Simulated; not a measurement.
# GaNi3: a trial structure relaxed

Where does this trial cell of GaNi3 go when cell and atoms are let free?

Computed with an electronic-structure code (DFT PBE, scalar-relativistic, plane waves, PAW, unless a step's input says otherwise).

## (1) The system as given

It takes space group P6mm (No. 183, hexagonal). The conventional cell has a = 3.922 Å, b = 3.922 Å, c = 4.198 Å, α = 90.00°, β = 90.00°, γ = 120.00°. Around Ga (site symmetry 6mm) lie 6 Ni at 1.99 Å. Ni (site symmetry 2mm) has 4 Ni at 1.96 Å and 2 Ga at 1.99 Å as nearest neighbours.

As a file:

```
Ga Ni
1.0
     3.92175    0.00000    0.00000
    -1.96087    3.39633    0.00000
     0.00000    0.00000    4.19767
Ga Ni
1 3
Direct
  0.00000 0.00000 0.12934
  0.50000 0.00000 0.05211
  0.00000 0.50000 0.05211
  0.50000 0.50000 0.05211
```

The cell is invented: random cell by space group and Wyckoff sites (P6mm, No. 183). The dimensions are guesses.

## (2) The guess as it stands, on a coarse mesh

Contents of input.yaml:

```yaml
crystal:
  lattice:
    - [3.92174618, 0.0, 0.0]
    - [-1.96087309, 3.39633182, 0.0]
    - [0.0, 0.0, 4.19767215]
  atoms:
    - { symbol: Ga, position: [0.0, 0.0, 0.12933723] }
    - { symbol: Ni, position: [0.5, 0.0, 0.0521071], spin: 2.0 }
    - { symbol: Ni, position: [0.0, 0.5, 0.0521071], spin: 2.0 }
    - { symbol: Ni, position: [0.5, 0.5, 0.0521071], spin: 2.0 }
basis:
  ecutwfc: 420
kpoints:
  mp_grid: { grid: [6, 6, 4] }
hamiltonian:
  xc: pbe
scf:
  occupations: { method: gaussian, width: 0.1 }
  lower_state_search: "off"
output:
  forces: true
  stress: true
  eigenvalues: true
  populations: true
magnetization:
  spin_polarized: true
```

Run with:

```console
$ dft run input.yaml --threads 4 --pin off --max-ram 8192MiB --backend cpu --events-out ev --progress --plain --runs-dir out
```

The log of the run (excerpt; [...] marks lines left out):

```text
[...]
SCF converged after 15 iterations
Magnetization: 0.2114 μB (33.6057 up, 33.3943 down)
Absolute magnetization: 0.2586 μB (∫|ρ↑−ρ↓|, with the PAW one-centre terms)
Spin contamination: 0.0032 ħ² per cell (⟨S²⟩ above its minimum at these occupations)
Per-site moments (μB) at R_I (Å): [(-0.0017101612208348129, 0.8198400229923707), (0.0770189823530463, 0.8088601497351976), (0.07701898235304633, 0.8088601497351976), (0.07701898235304618, 0.8088601497351976)]
Free energy (F): -21289.861720 eV
[...]
E sigma→0 (E₀):  -21289.852094 eV
Entropy (-TS):   -0.019252 eV (-4.813 meV/atom)
Fermi energy:    13.020905 eV
[...]
--- Forces (eV/Å), atoms counted from 1 ---
  atom   1  Ga    -0.00000000    -0.00000000     5.36600172
  atom   2  Ni     0.00000000     0.00000000    -1.78866871
  atom   3  Ni     0.00000000    -0.00000000    -1.78866871
  atom   4  Ni    -0.00000000    -0.00000000    -1.78866871
[...]
--- Stress (GPa, compression-positive) ---
      180.032683       0.000000       0.000000
        0.000000     180.032683       0.000000
        0.000000       0.000000       4.487818
  P = ⅓ Tr σ = 121.5177 GPa (1215.177 kbar)
--- Band table (eV; the first three rows and the last of 42) ---
[...]
--- Löwdin populations: 4 sites ---
  site symbol       q [e]    m [muB]
     0     Ga     13.5565    -0.0107
     1     Ni     17.6722     0.0763
     2     Ni     17.6722     0.0763
     3     Ni     17.6722     0.0763
  spilling = 0.006371 (of n_electrons = 67.000000)
```

Wall time 4.5 s (4 threads of Intel Xeon Platinum 8488C (Sapphire Rapids), shared host); peak memory 0.46 GiB.

Per atom:

```
atom  moment in the atom's sphere (μB)  Löwdin electrons
 Ga1                              0.00             13.56
 Ni2                              0.08             17.67
 Ni3                              0.08             17.67
 Ni4                              0.08             17.67
```

The Löwdin counts miss 0.43 of the 67 electrons, which the atomic orbitals do not span, so they are no charges.

The probe gives pressure 121.5 GPa, largest force 5.37 eV/Å, gap on this mesh none (metal). A guess like this is first relaxed loosely on the coarse mesh.

## (3) A loose first relaxation

Edit input.yaml of step 2 so:

```diff
@@ -26 +26,6 @@
   spin_polarized: true
+relax:
+  adjacent_minimum: "off"
+  f_tol: 0.04
+  max_steps: 70
+  cell: { stress_tol: 0.4 }
```

Run with:

```console
$ dft run input.yaml --threads 4 --pin off --max-ram 8192MiB --backend cpu --events-out ev --progress --plain --runs-dir out
```

The log of the run:

```text
Warning: RAYON_NUM_THREADS=4 ignored (pool sized by the plan → 4); use --threads N
Engine: dft, x86_64-unknown-linux-gnu
Pseudopotentials: kind: paw
Pseudopotential: Ga, paw, valence charge 13, recommended cutoff 420 eV (normal), Ga.paw
Pseudopotential: Ni, paw, valence charge 18, recommended cutoff 420 eV (normal), Ni.paw
Functional definition: PBE
  parameter kappa = 0.804
  parameter beta = 0.06672455060314922
  exchange = pbe_x(kappa = kappa, mu = beta*pi^2/3)
  correlation = pbe_c(beta = beta)
Crystal: 4 atoms, lattice volume = 55.911 Å³
Basis set: ecut = 420 eV, 1107 PW (Γ), exchange–correlation on 54×54×60 points (8 copies of the dense FFT grid, shifted against one another)
Bands: 44, of which v1, the nominal top of the filled ones, is band 34 counted from 1 (33 counted from 0)
Symmetry: 12 space group operations
Space group: P6mm (ITA 183), of the structure as read, at distance tolerance 3.8e-5 Å
Magnetic group: BNS 183.185 (UNI 1415), of the structure as read, at distance tolerance 3.8e-5 Å
k-points: 21 of 144 (time reversal used)
Non-local potential: Ga, projectors of the file, l = 0: 2, l = 1: 2, l = 2: 3, l = 3: 1
Non-local potential: Ni, projectors of the file, l = 0: 3, l = 1: 2, l = 2: 3, l = 3: 1
PAW form: soft (Blöchl's): semilocal exchange-correlation on the pseudo side does not see the compensation charge
PAW one-centre angular grid: Ga, 590 points (default); XC on 64 Gauss nodes
PAW one-centre angular grid: Ni, 590 points (default); XC on 64 Gauss nodes
Initial density: superposition of atomic densities (chi_scale 0.1, normalization cell)
Starting moments: Σ|m| = 6 μB on 3 of 4 sites
Initial wavefunctions: pseudopotential atomic-orbital guess
Functional: x = pbe(κ = 0.804, μ = 0.2195149727645171), c = pbe(β = 0.06672455060314922)
SCF iter   1: F=—  HF=-21291.866511 eV  |F-HF|=—  |Δ(HF+E_count)|=         —  Δρ=2.52e-1 (↑9.81e-2 ↓2.52e-1)  dr2=1.76e1  dr2_m=1.48e1  M=0.798 μB ∫|m|=1.410 μB  β_m=0.30  ethr=3.10e-3  ⟨swp⟩=6.8  Hψ=7604  notcnv=0  defer=18
preconditioner: auto → none  [metal: Δε(μ)=0.006 eV  Ē_g=15.067 eV  σ=0.100 eV  W_gap=0.03  n_scr=20 (ndim 8)  ℏωp=32.6 eV  f_vac=0.187  D(μ)=3.22/eV (n_scr^D=28)  sad-step TF]
SCF iter   2: F=—  HF=-21289.915577 eV  |F-HF|=—  |Δ(HF+E_count)|=    1.95e0  Δρ=1.41e-1 (↑1.41e-1 ↓1.41e-1)  dr2=3.62e0  dr2_m=9.68e0  M=1.788 μB ∫|m|=2.087 μB  β_m=0.30  ethr=3.10e-3  ⟨swp⟩=3.0  Hψ=3710  notcnv=0  defer=208
Mixer restart at iter 2: flushing history
spin-set hold released at iteration 2 (the charge has settled, or the pull on large starting moments outlasts its swing): the magnetisation degrees of freedom join the quasi-Newton model from the next iteration; the mixer history was flushed
SCF iter   3: F=—  HF=-21289.331672 eV  |F-HF|=—  |Δ(HF+E_count)|=   5.84e-1  Δρ=1.18e-1 (↑1.18e-1 ↓9.40e-2)  dr2=8.65e-1  dr2_m=5.53e0  M=1.609 μB ∫|m|=1.911 μB  β_m=0.64  ethr=3.10e-3  ⟨swp⟩=2.5  Hψ=2489  notcnv=0  defer=199
SCF iter   4: F=—  HF=-21293.122098 eV  |F-HF|=—  |Δ(HF+E_count)|=    3.79e0  Δρ=1.69e-1 (↑6.58e-2 ↓1.69e-1)  dr2=2.01e1  dr2_m=1.53e0  M=0.363 μB ∫|m|=0.748 μB  β_m=0.39  ethr=1.29e-3  ⟨swp⟩=3.5  Hψ=4340  notcnv=0  defer=185  recentre
SCF iter   5: F=—  HF=-21289.824946 eV  |F-HF|=—  |Δ(HF+E_count)|=    3.30e0  Δρ=3.79e-2 (↑3.79e-2 ↓1.16e-2)  dr2=3.50e-1  dr2_m=3.02e-1  M=1.020 μB ∫|m|=1.216 μB  β_m=0.48  ethr=1.29e-3  ⟨swp⟩=3.8  Hψ=4311  notcnv=0  defer=200
SCF iter   6: F=—  HF=-21289.846143 eV  |F-HF|=—  |Δ(HF+E_count)|=   2.12e-2  Δρ=1.41e-2 (↑5.35e-3 ↓1.41e-2)  dr2=3.38e-2  dr2_m=4.64e-2  M=0.560 μB ∫|m|=0.726 μB  β_m=0.70  ethr=5.22e-4  ⟨swp⟩=2.2  Hψ=2627  notcnv=0  defer=186
SCF iter   7: F=—  HF=-21289.858493 eV  |F-HF|=—  |Δ(HF+E_count)|=   1.23e-2  Δρ=5.45e-3 (↑2.43e-3 ↓5.45e-3)  dr2=6.16e-3  dr2_m=7.16e-3  M=0.370 μB ∫|m|=0.477 μB  β_m=0.74  ethr=5.05e-5  ⟨swp⟩=2.0  Hψ=2916  notcnv=0  defer=184
SCF iter   8: F=—  HF=-21289.862248 eV  |F-HF|=—  |Δ(HF+E_count)|=   3.76e-3  Δρ=1.81e-3 (↑1.81e-3 ↓1.81e-3)  dr2=3.48e-3  dr2_m=1.05e-3  M=0.255 μB ∫|m|=0.326 μB  β_m=0.68  ethr=9.20e-6  ⟨swp⟩=2.2  Hψ=3082  notcnv=0  defer=184
SCF iter   9: F=—  HF=-21289.861660 eV  |F-HF|=—  |Δ(HF+E_count)|=   5.88e-4  Δρ=7.42e-4 (↑5.19e-4 ↓7.42e-4)  dr2=3.40e-4  dr2_m=1.03e-4  M=0.221 μB ∫|m|=0.272 μB  β_m=0.80  ethr=5.19e-6  ⟨swp⟩=2.0  Hψ=2651  notcnv=0  defer=184
SCF iter  10: F=—  HF=-21289.861742 eV  |F-HF|=—  |Δ(HF+E_count)|=   8.22e-5  Δρ=2.01e-4 (↑1.80e-4 ↓2.01e-4)  dr2=5.81e-5  dr2_m=6.38e-6  M=0.216 μB ∫|m|=0.265 μB  β_m=0.70  ethr=5.08e-7  ⟨swp⟩=2.0  Hψ=2503  notcnv=0  defer=184
SCF iter  11: F=—  HF=-21289.861719 eV  |F-HF|=—  |Δ(HF+E_count)|=   2.32e-5  Δρ=1.72e-4 (↑6.72e-5 ↓1.72e-4)  dr2=1.46e-5  dr2_m=5.18e-6  M=0.216 μB ∫|m|=0.264 μB  β_m=0.69  ethr=8.68e-8  ⟨swp⟩=2.0  Hψ=2574  notcnv=0  defer=184
SCF iter  12: F=—  HF=-21289.861719 eV  |F-HF|=—  |Δ(HF+E_count)|=   5.15e-8  Δρ=5.64e-5 (↑5.64e-5 ↓5.47e-5)  dr2=4.96e-8  dr2_m=1.55e-6  M=0.214 μB ∫|m|=0.261 μB  β_m=0.84  ethr=2.18e-8  ⟨swp⟩=2.2  Hψ=2349  notcnv=0  defer=184
iter 13 did not close the SCF: its close was put off for a magnetic moment that had not settled (scf_convergence_deferred on its scf_iter line)
SCF iter  13: F=-21289.861720 eV  HF=-21289.861720 eV  |F-HF|=6.58e-8  |Δ(HF+E_count)|=   9.63e-7  Δρ=1.18e-5 (↑5.22e-6 ↓1.18e-5)  dr2=8.74e-8  dr2_m=1.66e-8  M=0.211 μB ∫|m|=0.259 μB  β_m=0.88  ethr=7.41e-11  ⟨swp⟩=12.4  Hψ=10511  notcnv=0
iter 14 did not close the SCF: its close was put off for a magnetic moment that had not settled (scf_convergence_deferred on its scf_iter line)
SCF iter  14: F=-21289.861720 eV  HF=-21289.861720 eV  |F-HF|=2.24e-8  |Δ(HF+E_count)|=   2.67e-9  Δρ=7.45e-6 (↑2.22e-6 ↓7.45e-6)  dr2=2.63e-8  dr2_m=6.04e-9  M=0.211 μB ∫|m|=0.259 μB  β_m=0.73  ethr=7.41e-11  ⟨swp⟩=2.8  Hψ=6349  notcnv=0
SCF iter  15: F=-21289.861720 eV  HF=-21289.861720 eV  |F-HF|=2.18e-10  |Δ(HF+E_count)|=   3.44e-9  Δρ=7.24e-7 (↑4.15e-7 ↓7.24e-7)  dr2=4.19e-10  dr2_m=1.11e-10  M=0.211 μB ∫|m|=0.259 μB  ethr=3.93e-11  ⟨swp⟩=2.4  Hψ=5539  notcnv=0
SCF 1 converged in 15 iterations: F = -21289.861720 eV  dr2 = 4.19e-10
relax step   1: F+E_penalty+E_count = -21289.86171987 eV  Δ(F+E_penalty+E_count) = +0.000e0 eV  max|allowed force component| = 5.366e0 eV/Å  Δτ_max = 0.0000 Å  P = +121.518 GPa  Ω = 55.911 Å³  (15 SCF iters, dr2 threshold 1.00e-7 eV, accepted)
[... from here on, the SCF cycles and remarks between the steps are left out ...]
relax step   2: F+E_penalty+E_count = -21294.89970999 eV  Δ(F+E_penalty+E_count) = -5.038e0 eV  max|allowed force component| = 3.467e0 eV/Å  Δτ_max = 0.0491 Å  P = +66.760 GPa  Ω = 61.564 Å³  energy of the carried Pulay correction = -6.479e-3 eV  (13 SCF iters, dr2 threshold 4.00e-7 eV, accepted)
relax step   3: F+E_penalty+E_count = -21297.76221137 eV  Δ(F+E_penalty+E_count) = -2.863e0 eV  max|allowed force component| = 1.956e0 eV/Å  Δτ_max = 0.0803 Å  P = +31.008 GPa  Ω = 67.344 Å³  energy of the carried Pulay correction = -1.249e-2 eV  (11 SCF iters, dr2 threshold 4.00e-7 eV, accepted)
relax step   4: F+E_penalty+E_count = -21299.06502008 eV  Δ(F+E_penalty+E_count) = -1.303e0 eV  max|allowed force component| = 8.438e-1 eV/Å  Δτ_max = 0.1276 Å  P = +8.731 GPa  Ω = 69.495 Å³  energy of the carried Pulay correction = -1.459e-2 eV  (12 SCF iters, dr2 threshold 4.00e-7 eV, accepted)
relax step   5: F+E_penalty+E_count = -21299.39924648 eV  Δ(F+E_penalty+E_count) = -3.342e-1 eV  max|allowed force component| = 4.091e-1 eV/Å  Δτ_max = 0.1540 Å  P = +0.665 GPa  Ω = 68.131 Å³  energy of the carried Pulay correction = -1.327e-2 eV  (12 SCF iters, dr2 threshold 4.00e-7 eV, accepted)
relax step   6: F+E_penalty+E_count = -21299.60973108 eV  Δ(F+E_penalty+E_count) = -2.105e-1 eV  max|allowed force component| = 3.413e-1 eV/Å  Δτ_max = 0.0813 Å  P = -1.727 GPa  Ω = 65.130 Å³  energy of the carried Pulay correction = -1.026e-2 eV  (11 SCF iters, dr2 threshold 4.00e-7 eV, accepted)
relax step   7: F+E_penalty+E_count = -21299.84919412 eV  Δ(F+E_penalty+E_count) = -2.395e-1 eV  max|allowed force component| = 4.301e-1 eV/Å  Δτ_max = 0.0685 Å  P = -2.631 GPa  Ω = 61.718 Å³  energy of the carried Pulay correction = -6.647e-3 eV  (11 SCF iters, dr2 threshold 4.00e-7 eV, accepted)
relax step   8: F+E_penalty+E_count = -21300.17514770 eV  Δ(F+E_penalty+E_count) = -3.260e-1 eV  max|allowed force component| = 6.104e-1 eV/Å  Δτ_max = 0.0645 Å  P = -3.657 GPa  Ω = 58.315 Å³  energy of the carried Pulay correction = -2.833e-3 eV  (14 SCF iters, dr2 threshold 4.00e-7 eV, accepted)
relax step   9: F+E_penalty+E_count = -21300.63399976 eV  Δ(F+E_penalty+E_count) = -4.589e-1 eV  max|allowed force component| = 7.760e-1 eV/Å  Δτ_max = 0.0613 Å  P = -3.982 GPa  Ω = 54.897 Å³  energy of the carried Pulay correction = +1.232e-3 eV  (10 SCF iters, dr2 threshold 4.00e-7 eV, accepted)
relax step  10: F+E_penalty+E_count = -21301.11623270 eV  Δ(F+E_penalty+E_count) = -4.822e-1 eV  max|allowed force component| = 9.037e-1 eV/Å  Δτ_max = 0.0612 Å  P = -3.804 GPa  Ω = 51.617 Å³  energy of the carried Pulay correction = +5.376e-3 eV  (12 SCF iters, dr2 threshold 4.00e-7 eV, accepted)
relax step  11: F+E_penalty+E_count = -21301.55892164 eV  Δ(F+E_penalty+E_count) = -4.427e-1 eV  max|allowed force component| = 9.484e-1 eV/Å  Δτ_max = 0.0583 Å  P = -0.999 GPa  Ω = 48.179 Å³  energy of the carried Pulay correction = +1.000e-2 eV  (13 SCF iters, dr2 threshold 4.00e-7 eV, accepted)
relax step  12: F+E_penalty+E_count = -21301.61876540 eV  Δ(F+E_penalty+E_count) = -5.984e-2 eV  max|allowed force component| = 8.075e-1 eV/Å  Δτ_max = 0.1187 Å  P = +8.645 GPa  Ω = 44.641 Å³  energy of the carried Pulay correction = +1.510e-2 eV  (13 SCF iters, dr2 threshold 4.00e-7 eV, accepted)
relax step  13: F+E_penalty+E_count = -21301.79133458 eV  Δ(F+E_penalty+E_count) = -1.726e-1 eV  max|allowed force component| = 5.539e-1 eV/Å  Δτ_max = 0.1434 Å  P = +1.880 GPa  Ω = 46.359 Å³  energy of the carried Pulay correction = +1.258e-2 eV  (13 SCF iters, dr2 threshold 4.00e-7 eV, accepted)
relax step  14: F+E_penalty+E_count = -21301.84800479 eV  Δ(F+E_penalty+E_count) = -5.667e-2 eV  max|allowed force component| = 1.295e-1 eV/Å  Δτ_max = 0.2000 Å  P = -0.413 GPa  Ω = 46.531 Å³  energy of the carried Pulay correction = +1.233e-2 eV  (12 SCF iters, dr2 threshold 4.00e-7 eV, accepted)
relax step  15: F+E_penalty+E_count = -21301.84485413 eV  Δ(F+E_penalty+E_count) = +3.151e-3 eV  max|allowed force component| = 7.385e-2 eV/Å  Δτ_max = 0.0960 Å  P = +3.065 GPa  Ω = 45.957 Å³  energy of the carried Pulay correction = +1.316e-2 eV  (11 SCF iters, dr2 threshold 4.00e-7 eV, rejected (line search))
relax step  16: F+E_penalty+E_count = -21301.85125997 eV  Δ(F+E_penalty+E_count) = -3.255e-3 eV  max|allowed force component| = 3.073e-2 eV/Å  Δτ_max = 0.0480 Å  P = -0.072 GPa  Ω = 46.457 Å³  energy of the carried Pulay correction = +1.244e-2 eV  (11 SCF iters, accepted)
relax step  17: F+E_penalty+E_count = -21302.08395278 eV  Δ(F+E_penalty+E_count) = -2.327e-1 eV  max|allowed force component| = 3.000e-2 eV/Å  Δτ_max = 0.0000 Å  P = +7.142 GPa  Ω = 46.457 Å³  stress off target by 1.08e1 GPa  SCF on the basis re-selected at this cell (its energy is not comparable with the rows above)  (9 SCF iters)
relax step  18: F+E_penalty+E_count = -21302.14068436 eV  Δ(F+E_penalty+E_count) = -5.673e-2 eV  max|allowed force component| = 1.240e-2 eV/Å  Δτ_max = 0.0075 Å  P = +2.634 GPa  Ω = 47.492 Å³  energy of the carried Pulay correction = -5.259e-4 eV  (11 SCF iters, dr2 threshold 4.00e-7 eV, accepted)
relax step  19: F+E_penalty+E_count = -21302.14768750 eV  Δ(F+E_penalty+E_count) = -7.003e-3 eV  max|allowed force component| = 7.496e-3 eV/Å  Δτ_max = 0.0021 Å  P = -1.401 GPa  Ω = 48.628 Å³  energy of the carried Pulay correction = -1.074e-3 eV  (11 SCF iters, dr2 threshold 4.00e-7 eV, accepted)
relax step  20: F+E_penalty+E_count = -21302.14981663 eV  Δ(F+E_penalty+E_count) = -2.129e-3 eV  max|allowed force component| = 7.879e-4 eV/Å  Δτ_max = 0.0047 Å  P = +0.027 GPa  Ω = 48.192 Å³  energy of the carried Pulay correction = -8.715e-4 eV  (10 SCF iters, dr2 threshold 4.00e-7 eV, accepted)
relax step  21: F+E_penalty+E_count = -21302.15054582 eV  Δ(F+E_penalty+E_count) = -7.292e-4 eV  max|allowed force component| = 7.880e-4 eV/Å  Δτ_max = 0.0000 Å  P = +0.013 GPa  Ω = 48.192 Å³  stress off target by 3.33e-2 GPa  SCF on the basis re-selected at this cell (its energy is not comparable with the rows above)  (7 SCF iters)
basis re-selected at this cell: Δ(F+E_penalty+E_count) = -7.292e-4 eV, ΔP = -0.015 GPa vs the last step (what re-selecting the basis moved, of the pressure what is left beyond the Pulay correction that the steps carried, after the strain that the cell walked since its last selection, with what the two solves' SCF thresholds leave and, on support functions, any second-order correction that the steps lacked; it is no measure of the basis error at this ecutwfc). This SCF's stress stands 3.33e-2 GPa from its target on what of the cell is left free (relax.cell.stress_tol is 4.00e-1 GPa) and its largest allowed force component is 7.88e-4 eV/Å (relax.f_tol is 4.00e-2 eV/Å): within both
SCF converged after 7 iterations
Magnetization: 0.0000 μB (33.5000 up, 33.5000 down)
Absolute magnetization: 0.0000 μB (∫|ρ↑−ρ↓|, with the PAW one-centre terms)
Spin contamination: 0.0000 ħ² per cell (⟨S²⟩ above its minimum at these occupations)
Per-site moments (μB) at R_I (Å): [(1.8179113694427443e-7, 1.0159912123262334), (7.841557345138645e-6, 0.9803562333583249), (7.84155734531729e-6, 0.9803562333583251), (7.841557345378513e-6, 0.9803562333583249)]
Free energy (F): -21302.150546 eV
Harris-Foulkes:  -21302.150546 eV  (|F-HF|=1.53e-10)
Internal energy: -21302.127078 eV  (E = F + TS)
E sigma→0 (E₀):  -21302.138812 eV
Entropy (-TS):   -0.023468 eV (-5.867 meV/atom)
Fermi energy:    16.190722 eV
--- Per-component energies (eV) ---
  E_band       = -900.510128
  E_kinetic    = 967.338311
  E_local      = -12605.997998  (includes V_loc(G=0)·N_el)
  E_nonlocal   = 2341.239849
  E_hartree    = 5393.595486
  E_xc         = -323.068272
  E_vxc        = -385.592440  (∫ρ·V_xc dr)
  E_paw        = -6887.610409  (= ΣΔE_a)
  E_vpaw       = -2004.691417  (= ΣTr[D̂ρ^β])
  E_aug_tail   = 0.001371  (compensation charges beyond the density's cutoff)
  E_ewald      = -10187.625416
  E_smearing   = -0.023468  (= −TS)
  E_closure    = -0.000000  (closes the sum)
  Σ components = -21302.150546   (vs F -21302.150546, Δ=0.00e0)
--- Forces (eV/Å), atoms counted from 1 ---
  atom   1  Ga    -0.00000000     0.00000000     0.00078798
  atom   2  Ni     0.00000000    -0.00000000    -0.00026264
  atom   3  Ni    -0.00000000    -0.00000000    -0.00026264
  atom   4  Ni     0.00000000    -0.00000000    -0.00026264
  max |Σ_I F_I| component: 6.82e-8 eV/Å
--- Stress (GPa, compression-positive) ---
        0.033311      -0.000000       0.000000
       -0.000000       0.033311      -0.000000
        0.000000      -0.000000      -0.028297
  P = ⅓ Tr σ = 0.0128 GPa (0.128 kbar)
--- Band table (eV; the first three rows and the last of 42) ---
  k-point 0 ↑: bands = ["-86.7515", "-86.7202", "-86.7202", "-47.2951", "-47.2555", "-47.2555", "-47.1391", "-47.0497", "-47.0497", "-47.0181", "-46.9937", "-46.9937", "0.7234", "1.2736", "1.2736", "1.4467", "1.4467", "5.4298", "11.2654", "12.7577", "12.7577", "13.0242", "13.6414", "13.6414", "13.7818", "13.7818", "14.7864", "15.1379", "15.1379", "15.3313", "15.3313", "15.8406", "16.0943", "16.0943", "16.1541", "16.5175", "17.8950", "20.9477", "20.9477", "29.3672", "31.6649", "31.6649", "33.0527", "33.8342"]
[... 3 lines left out ...]
--- Relaxed structure (19 steps of the walk, 18 accepted, 2 SCFs on fresh bases) ---
  F+E_penalty+E_count = -21302.15054582 eV   max|allowed force component| = 7.880e-4 eV/Å   (the final SCF, on the basis selected at the relaxed cell)
  cell:  # Å, volume = 48.1922 Å³
    - [4.753242343555517, -1.2641557114767148e-32, -1.18514597950942e-33]
    - [-2.3766211717777583, 4.1164286198629565, -2.057120855938506e-34]
    - [-7.047391140547439e-34, 2.8189564562189755e-33, 2.463008999578747]
  atoms:
    - { symbol: Ga, position: [9.308582295210917e-35, 1.6775577460867163e-34, 0.4462912904501286] }
    - { symbol: Ni, position: [0.49999999999999994, -7.797099383219942e-35, -0.05354425348337621] }
    - { symbol: Ni, position: [1.0394987718083899e-35, 0.49999999999999994, -0.05354425348337621] }
    - { symbol: Ni, position: [0.49999999999999994, 0.49999999999999994, -0.05354425348337621] }
--- Löwdin populations: 4 sites ---
  site symbol       q [e]    m [muB]
     0     Ga     13.6913     0.0000
     1     Ni     17.5989     0.0000
     2     Ni     17.5989     0.0000
     3     Ni     17.5989     0.0000
  spilling = 0.007640 (of n_electrons = 67.000000)
```

It took 78 s on 4 threads of Intel Xeon Platinum 8488C (Sapphire Rapids), shared host; peak memory 0.54 GiB.

Relaxation path:

| step | E - E(step 1) (eV/cell) | largest force component (eV/Å) | pressure (GPa) | volume (Å³) |
| --- | --- | --- | --- | --- |
| 1 | 0.0000 | 5.3660 | 121.52 | 55.91 |
| 2 | -5.0380 | 3.4674 | 66.76 | 61.56 |
| 3 | -7.9005 | 1.9564 | 31.01 | 67.34 |
| 4 | -9.2033 | 0.8438 | 8.73 | 69.50 |
| 5 | -9.5375 | 0.4091 | 0.66 | 68.13 |
| 6 | -9.7480 | 0.3413 | -1.73 | 65.13 |
| 7 | -9.9875 | 0.4301 | -2.63 | 61.72 |
| 8 | -10.3134 | 0.6104 | -3.66 | 58.31 |
| 9 | -10.7723 | 0.7760 | -3.98 | 54.90 |
| 10 | -11.2545 | 0.9037 | -3.80 | 51.62 |
| 11 | -11.6972 | 0.9484 | -1.00 | 48.18 |
| 12 | -11.7570 | 0.8075 | 8.64 | 44.64 |
| 13 | -11.9296 | 0.5539 | 1.88 | 46.36 |
| 14 | -11.9863 | 0.1295 | -0.41 | 46.53 |
| 15 | -11.9831 | 0.0739 | 3.07 | 45.96 |
| 16 | -11.9895 | 0.0307 | -0.07 | 46.46 |
| 17 | -12.2222 | 0.0300 | 7.14 | 46.46 |
| 18 | -12.2790 | 0.0124 | 2.63 | 47.49 |
| 19 | -12.2860 | 0.0075 | -1.40 | 48.63 |
| 20 | -12.2881 | 0.0008 | 0.03 | 48.19 |
| 21 | -12.2888 | 0.0008 | 0.01 | 48.19 |

Step 1 is the start. Steps 17, 21 each repeat the geometry before them on a plane-wave basis chosen anew, so the energy can jump there without any move. Step 15 was tried and not accepted.

|  | before | after | change |
| --- | --- | --- | --- |
| a (Å) | 3.922 | 4.753 | +21.2 % |
| b (Å) | 3.922 | 4.753 | +21.2 % |
| c (Å) | 4.198 | 2.463 | -41.3 % |
| volume (Å³/atom) | 13.98 | 12.05 | -13.8 % |
| shortest distance (Å) | 1.961 | 2.377 | +21.2 % |
| space group (0.01 Å) | P6mm | P6/mmm | changed |

Site by site:

```
atom  Löwdin electrons
 Ga1             13.69
 Ni2             17.60
 Ni3             17.60
 Ni4             17.60
```

The Löwdin counts miss 0.51 of the 67 electrons, which the atomic orbitals do not span, so they are no charges.

(Continued in part 2 of 2.)
